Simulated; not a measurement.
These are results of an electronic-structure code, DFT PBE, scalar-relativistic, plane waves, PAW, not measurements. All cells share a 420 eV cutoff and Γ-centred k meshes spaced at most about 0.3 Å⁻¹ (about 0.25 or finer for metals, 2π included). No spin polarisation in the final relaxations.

These are static total energies at zero pressure.

Two forms of CdTe5 were relaxed alike.

A.

```cif
data_structure
_symmetry_space_group_name_H-M 'P6/mmm'
_symmetry_Int_Tables_number 191
_cell_length_a 8.0844
_cell_length_b 8.0844
_cell_length_c 4.0946
_cell_angle_alpha 90.000
_cell_angle_beta 90.000
_cell_angle_gamma 120.000
_cell_volume 231.76
loop_
_atom_site_label
_atom_site_type_symbol
_atom_site_symmetry_multiplicity
_atom_site_Wyckoff_symbol
_atom_site_fract_x
_atom_site_fract_y
_atom_site_fract_z
_atom_site_occupancy
Cd1 Cd 1 b 0.00000 0.00000 0.50000 1
Te1 Te 3 g 0.50000 0.00000 0.50000 1
Te2 Te 2 c 0.33333 0.66667 0.00000 1
```

B.

```cif
data_structure
_symmetry_space_group_name_H-M 'P-62m'
_symmetry_Int_Tables_number 189
_cell_length_a 7.1631
_cell_length_b 7.1631
_cell_length_c 4.1994
_cell_angle_alpha 90.000
_cell_angle_beta 90.000
_cell_angle_gamma 120.000
_cell_volume 186.60
loop_
_atom_site_label
_atom_site_type_symbol
_atom_site_symmetry_multiplicity
_atom_site_Wyckoff_symbol
_atom_site_fract_x
_atom_site_fract_y
_atom_site_fract_z
_atom_site_occupancy
Cd1 Cd 1 a 0.00000 0.00000 0.00000 1
Te1 Te 2 c 0.33333 0.66667 0.00000 1
Te2 Te 3 g 0.00000 0.67316 0.50000 1
```

Task: Which form is favoured at zero pressure, and by what margin per atom?

Result: B is lower, by 126 meV/atom. A has space group P6/mmm (No. 191), 38.6 Å³/atom and no gap on its mesh; B has space group P-62m (No. 189), 31.1 Å³/atom and no gap. Counting Te atoms around Cd (those within 1.25 times the shortest such distance or 1.15 times the sum of covalent radii; the shortest distance is added where it is long for a bond), A has Cd 6 from 4.0 Å and B has Cd 6. The denser one is the lower, and pressure would at first widen the difference. Even the lower one lies +0.12 eV/atom against the reference forms of the elements (uncorrected), so neither is stable at this level. Both come from invented guesses. A third cell relaxed alike, in R32, lies 50 meV/atom below the lower of the two.

Spin–orbit coupling, which can matter for Te, is left out. Cells relaxed within their symmetry can be saddle points.

Timing: 3 of the runs behind this (PBE cell relaxation; inputs of 6 atoms) took 57 s to 2.1 min of wall time each, on one thread of Intel Xeon 6975P-C (Granite Rapids). Launch command: `dft run input.yaml --threads 1 --pin off --max-ram 2560MiB --backend cpu --events-out ev --progress --plain --runs-dir out`. The hosts were shared, so the times are rough. The program was a development build.
